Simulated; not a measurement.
# BAs: band gap under strain

Aim: follow the gap of BAs in the zincblende structure through these states: -0.5 % biaxial strain in the (111) plane, free along [111]; +3.9 % biaxial strain in x and y, free along z; -3.2 % equal strain in all directions. The table at the end shows which levels were run.

Program: an electronic-structure code. PAW datasets, plane waves. (Simulation; spin polarisation is off.)

**1. Starting point**

The unstrained cell was relaxed with r2SCAN; in each strained cell the atoms were relaxed again with r2SCAN. Names of k-points are those of the unstrained zone, where strain can split equivalent points. First state: -0.5 % biaxial strain in the (111) plane, free along [111].

The symmetry is R3m (No. 160, trigonal); a = 3.367 Å, c = 8.294 Å in the conventional setting, 13.57 Å³ an atom. Near B stand 4 As at 2.06–2.07 Å; near As stand 4 B at 2.06–2.07 Å.

As a file:

```xyz
2
Lattice="0.0091 2.3897 2.3897 2.3897 0.0091 2.3897 2.3897 2.3897 0.0091" Properties=species:S:1:pos:R:3 pbc="T T T"
B     0.0008    0.0008    0.0008
As    1.1964    1.1964    1.1964
```

**2. -0.5 % biaxial strain in the (111) plane, free along [111]: PBE**

input.yaml reads:

```yaml
crystal:
  lattice:
    - [0.009119002, 2.389744828, 2.389744828]
    - [2.389744828, 0.009119002, 2.389744828]
    - [2.389744828, 2.389744828, 0.009119002]
  atoms:
    - { symbol: B, position: [0.0001573258, 0.0001573258, 0.0001573258] }
    - { symbol: As, position: [0.2498426742, 0.2498426742, 0.2498426742] }
kpoints:
  mp_grid: { grid: [10, 10, 10] }
  band_path:
    path:
      - [0.0, 0.0, 0.0]
      - [-0.5, -0.5, 0.0]
      - [-0.375, -0.375, 0.25]
      - [-0.375, 0.0, 0.375]
      - [0.0, 0.0, 0.5]
      - [-0.5, -0.25, 0.25]
      - [0.0, 0.4, 0.4]
    npoints: 1
hamiltonian:
  xc: pbe
scf:
  occupations: { method: fermi_dirac, width: 0.02 }
  n_extra_bands: 4
output:
  forces: true
  stress: true
  eigenvalues: true
```

The runs that follow: -0.5 % biaxial strain in the (111) plane, free along [111]: r2SCAN; -0.5 % biaxial strain in the (111) plane, free along [111]: HSE06; +3.9 % biaxial strain in x and y, free along z: PBE; +3.9 % biaxial strain in x and y, free along z: r2SCAN; +3.9 % biaxial strain in x and y, free along z: HSE06; -3.2 % equal strain in all directions: PBE; -3.2 % equal strain in all directions: r2SCAN; -3.2 % equal strain in all directions: HSE06.

What does the calculation give?

**Answer**, as computed:

Least gap in eV (negative: overlap):

```
                                                     state   PBE  r2SCAN  HSE06
-0.5 % biaxial strain in the (111) plane, free along [111]  1.16    1.35   1.81
            +3.9 % biaxial strain in x and y, free along z  0.46    0.59   1.16
                     -3.2 % equal strain in all directions  1.08    1.27   1.73
```

In words: Where both were run, the HSE06 gap lies +0.64 to +0.70 eV from PBE's, each on its own k points. In PBE the gap is least under +3.9 % biaxial strain in x and y, free along z (0.46 eV) and largest under -0.5 % biaxial strain in the (111) plane, free along [111] (1.16 eV).

Wall times with 2 atoms in the input: PBE single point (3 runs), 0.77 to 1.4 s each; r2SCAN single point (3 runs), 1.3 to 3.3 s each; HSE06 single point (3 runs), 14 to 19 s each. They ran on 4 threads (processor not recorded). Each time covers all that its run computed. The program was a development build.
